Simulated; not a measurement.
Method: DFT PBE, scalar-relativistic, plane waves, PAW. Settings: cutoff 420 eV, Γ-centred meshes spaced at most about 0.3 Å⁻¹, and about 0.25 Å⁻¹ or finer for metals (2π included), Gaussian smearing. No spin polarisation.

All energies are static (0 K, no zero-point motion).

Task: Which of these relaxed structures of ScH5 is the lowest in energy?
1.

Space group R32:H (No. 155). a = 3.659 Å, b = 3.659 Å, c = 9.441 Å, α = 90.00°, β = 90.00°, γ = 120.00°
| atom | site | symmetry | x | y | z |
| --- | --- | --- | --- | --- | --- |
| Sc | 3b | 32 | 0.6667 | 0.3333 | 0.8333 |
| H | 9d | .2 | 0.3035 | 0.3035 | 0.0000 |
| H | 6c | 3. | 0.3333 | 0.6667 | 0.7658 |

2.

Space group P6/mmm (No. 191). a = 3.394 Å, b = 3.394 Å, c = 3.988 Å, α = 90.00°, β = 90.00°, γ = 120.00°
| atom | site | symmetry | x | y | z |
| --- | --- | --- | --- | --- | --- |
| Sc | 1b | 6/mmm | 0.0000 | 0.0000 | 0.5000 |
| H | 4h | 3m. | 0.3333 | 0.6667 | 0.6688 |
| H | 1a | 6/mmm | 0.0000 | 0.0000 | 0.0000 |

Result: 2. The other, cell 1, lies 98 meV/atom higher. Counting H atoms around Sc (those within 1.25 times the shortest such distance or 1.15 times the sum of covalent radii, 1.27 where that leaves under three): cell 2 has Sc 14; cell 1 has Sc 12. Both come from invented guesses. Even the lowest of the cells shown lies +0.06 eV/atom against the elements.

With hydrogen, zero-point motion can shift such differences by 10 meV/atom or more. Cells relaxed within their symmetry can be saddle points. Some types were kept out of the candidates beforehand, so the set may lack a known form.
